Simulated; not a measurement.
A crystal relaxed with r2SCAN has space group P6_3mc (No. 186) and a = 4.625 Å, c = 7.610 Å.

```tsv
atom	site	x	y	z
In	2b	0.3333	0.6667	0.0005
Xx	2b	0.3333	0.6667	0.3745
```

With r2SCAN the gap is 0.05 eV and direct, at Γ. (With 0.02 eV of smearing so small a gap leaves both edges partly filled, and it could close between the points sampled.) HSE06 gives a direct gap of 0.27 eV at Γ. Meshes: r2SCAN 6×6×4, HSE06 6×6×2.

Problem. Which element is Xx?
A. As
B. Sb
C. Bi
D. N

Solution. B. Xx is Sb: InSb (wurtzite). Around In lie 4 Sb at 2.84–2.85 Å; around Sb lie 4 In at 2.84–2.85 Å.

No spin polarisation and no zero-point or thermal motion; the cell was built from a prototype and may be hypothetical.

Spin-orbit coupling is left out, which matters wherever the heavy atoms make up the band edges.

The meshes of the hybrids are coarse, so their gaps aren't converged to the digits shown.

Timing: 6 timed runs behind this (inputs of 4 atoms) needed 7 s to 3.1 min of wall time each (median 18 s), on 2 threads of Arm Neoverse V1. The hosts were shared, so the times are rough. The program was a development build.
